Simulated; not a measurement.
## rocksalt-structured ThP

Computed with an electronic-structure code (plane waves, PAW, 420 eV cutoff): PBE, scalar-relativistic, no spin polarisation, 10×10×10 k-mesh, Gaussian smearing of 0.05 eV; PAW files: the program's generated set soft_2.

```
Th P
1.0
     0.00000    2.92848    2.92848
     2.92848    0.00000    2.92848
     2.92848    2.92848    0.00000
Th P
1 1
Direct
  0.50000 0.50000 0.50000
  0.00000 0.00000 0.00000
```

The start was a prototype's sites filled with these elements; the Crystallography Open Database holds the compound in this structure.

Cell and atoms are those of this level's equilibrium.

The cell has space group Fm-3m (read at 0.01 Å). In it the stress is 0.00, 0.00, 0.00, 0.00, 0.00, 0.00 GPa and the largest force component 0.000 eV/Å. Each change below starts from this cell, without further relaxation. Stress is in GPa, positive in compression, in the order xx, yy, zz, yz, xz, xy; energies are counted from the cell above and are free energies with the smearing's entropy, which match forces and stress in a metal.

Question: One atom was moved along a Cartesian axis, and these forces appeared. Which atom, and about how far?
| atom | Fx (eV/Å) | Fy | Fz |
| --- | --- | --- | --- |
| Th1 | 1.615 | 0.000 | 0.000 |
| P2 | -1.615 | 0.000 | 0.000 |

Answer: Atom 2 (P) is moved by 0.20 Å along x; the energy changes by 156.6 meV per cell. Moving the other atom the opposite way is the same thing.

Question: One atom was moved along a Cartesian axis, and these forces appeared. Which atom, and about how far?
```
atom  Fx (eV/Å)     Fy      Fz
 Th1      0.000  0.000   1.615
  P2      0.000  0.000  -1.615
```

Answer: Atom 2 (P) is moved by 0.20 Å along z; the energy changes by 156.6 meV per cell. Moving the other atom the opposite way is the same thing.

Question: A single strain component, atoms carried along, gave the stress 0.00, -0.04, 0.00, 0.00, -0.60, 0.00. Which component, and about how large?

Answer: An engineering strain of 2 % in xz; the energy changes by 1.9 meV per cell.

Question: What stress follows from an engineering strain of -1 % in xz, atoms carried along?

Answer: 0.00, -0.01, 0.00, 0.00, 0.30, 0.00 GPa; the energy changes by 0.5 meV per cell.
The change of the stress over the strain gives a clamped-atom stiffness of about 30 GPa for this component.

Question: All atoms and the cell are disturbed at random:
```xyz
2
Lattice="-0.0630 2.8847 2.8909 2.8700 -0.0299 2.8578 2.9170 2.8986 -0.0769" Properties=species:S:1:pos:R:3 pbc="T T T"
Th    2.7732    2.7842    2.8204
P     0.0888    0.0925    0.0155
```
Give the energy change, the stress and the forces.

Answer: 275.7 meV per cell; stress 4.00, 5.95, 1.69, 0.23, 0.84, -1.07 GPa.
```tsv
atom	Fx (eV/Å)	Fy	Fz
Th1	1.342	1.521	0.201
P2	-1.342	-1.521	-0.201
```

Question: All atoms and the cell are disturbed at random:
```xyz
2
Lattice="0.0212 2.9090 2.8955 2.9631 -0.0239 2.9406 2.8970 2.8880 0.0421" Properties=species:S:1:pos:R:3 pbc="T T T"
Th    2.9395    2.9127    2.9193
P     0.0011   -0.0262    0.0198
```
Give the energy change, the stress and the forces.

Answer: 31.5 meV per cell; stress 1.51, 2.44, 3.55, 0.07, -0.86, 0.44 GPa.
```tsv
atom	Fx (eV/Å)	Fy	Fz
Th1	0.025	-0.428	0.339
P2	-0.025	0.428	-0.339
```

For elements this heavy, spin–orbit coupling would shift levels and gaps; it isn't included here. The cell is a metal with an odd number of electrons, and spin polarisation wasn't tried.

Time and hardware: 7 timed runs behind this (PBE single point; inputs of 2 atoms) took 6 to 28 s of wall time each (median 6 s), on 2 threads (processor not recorded). The program was a development build.
